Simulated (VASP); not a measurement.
Here is a VASP 6.6.1 calculation.

File POSCAR:

```
GaN                                     
1.0
    3.0865822896      0.0000000000      0.0000000000
    0.0000000000      5.0002633091      0.0000000000
    0.0000000000      0.0000000000      5.7340422809
  Ga              N             
     4     4
Direct
     0.0000000000000000    0.0033130795690278    0.3355251195949928
     0.5000000000000000    0.0033130795690278    0.8355251195949926
     0.5000000000000000    0.5033130795690278    0.1644748804050073
     0.0000000000000000    0.5033130795690278    0.6644748804050074
     0.0000000000000000    0.6186869204309721    0.3400475256291763
     0.5000000000000000    0.6186869204309721    0.8400475256291764
     0.5000000000000000    0.1186869204309721    0.1599524743708238
     0.0000000000000000    0.1186869204309721    0.6599524743708236
```

INCAR.step1

```
ALGO     = Normal         # electronic algorithm
EDIFF    = 1E-6           # SCF threshold, eV
ENCUT    = 520            # plane-wave cutoff, eV
GGA      = PE             # functional
ISIF     = 2              # what is computed and relaxed
ISMEAR   = 0              # smearing method
KPAR     = 8            
LASPH    = True           # aspherical terms in the spheres
LCHARG   = True           # write CHGCAR
LREAL    = False          # projectors in reciprocal space
LWAVE    = False          # write WAVECAR
NELM     = 60             # most SCF steps
PREC     = Accurate       # precision mode
SIGMA    = 0.02           # smearing width, eV
```

The input KPOINTS.step1:

```
k-points
0
Gamma
  8 5 4
```

File INCAR.step2:

```
ALGO     = Normal         # electronic algorithm
EDIFF    = 1E-6           # SCF threshold, eV
ENCUT    = 520            # plane-wave cutoff, eV
GGA      = PE             # functional
ICHARG   = 11             # starting density
ISIF     = 2              # what is computed and relaxed
ISMEAR   = 0              # smearing method
KPAR     = 8            
LASPH    = True           # aspherical terms in the spheres
LCHARG   = False          # write CHGCAR
LREAL    = False          # projectors in reciprocal space
LWAVE    = False          # write WAVECAR
NELM     = 60             # most SCF steps
PREC     = Accurate       # precision mode
SIGMA    = 0.05           # smearing width, eV
```

File KPOINTS.step2:

```
path GXSYGZURTZ,YT,UX,SR
15
line-mode
reciprocal
 0.0000000000  0.0000000000  0.0000000000  G
 0.5000000000  0.0000000000  0.0000000000  X

 0.5000000000  0.0000000000  0.0000000000  X
 0.5000000000  0.5000000000  0.0000000000  S

 0.5000000000  0.5000000000  0.0000000000  S
 0.0000000000  0.5000000000  0.0000000000  Y

 0.0000000000  0.5000000000  0.0000000000  Y
 0.0000000000  0.0000000000  0.0000000000  G

 0.0000000000  0.0000000000  0.0000000000  G
 0.0000000000  0.0000000000  0.5000000000  Z

 0.0000000000  0.0000000000  0.5000000000  Z
 0.5000000000  0.0000000000  0.5000000000  U

 0.5000000000  0.0000000000  0.5000000000  U
 0.5000000000  0.5000000000  0.5000000000  R

 0.5000000000  0.5000000000  0.5000000000  R
 0.0000000000  0.5000000000  0.5000000000  T

 0.0000000000  0.5000000000  0.5000000000  T
 0.0000000000  0.0000000000  0.5000000000  Z

 0.0000000000  0.5000000000  0.0000000000  Y
 0.0000000000  0.5000000000  0.5000000000  T

 0.5000000000  0.0000000000  0.5000000000  U
 0.5000000000  0.0000000000  0.0000000000  X

 0.5000000000  0.5000000000  0.0000000000  S
 0.5000000000  0.5000000000  0.5000000000  R
```

Potentials or basis: VASP PAW PBE potentials, release 64 (Ga_d, N).

Run with:

```console
$ cat potpaw_PBE.64/Ga_d/POTCAR potpaw_PBE.64/N/POTCAR > POTCAR
$ cp INCAR.step1 INCAR
$ cp KPOINTS.step1 KPOINTS
$ mpirun -np 8 vasp_std > vasp.out
$ cp INCAR.step2 INCAR
$ cp KPOINTS.step2 KPOINTS
$ mpirun -np 8 vasp_std > vasp.out
```

(1) Estimate the band gap on the k mesh.

(2) What does it give for the band gap along the path?

## Answers

(1) 1.96 eV.

(2) 1.96 eV.

Caveat: the log is that of the step along the path at fixed density, whose energy, stress, charges and moments have no meaning.

Timing: the PBE band structure behind this (8 atoms in its input) took 53 s of wall time on 8 MPI ranks of AMD EPYC 9R45 (Zen 5). The host was shared with other jobs, which can slow a run.
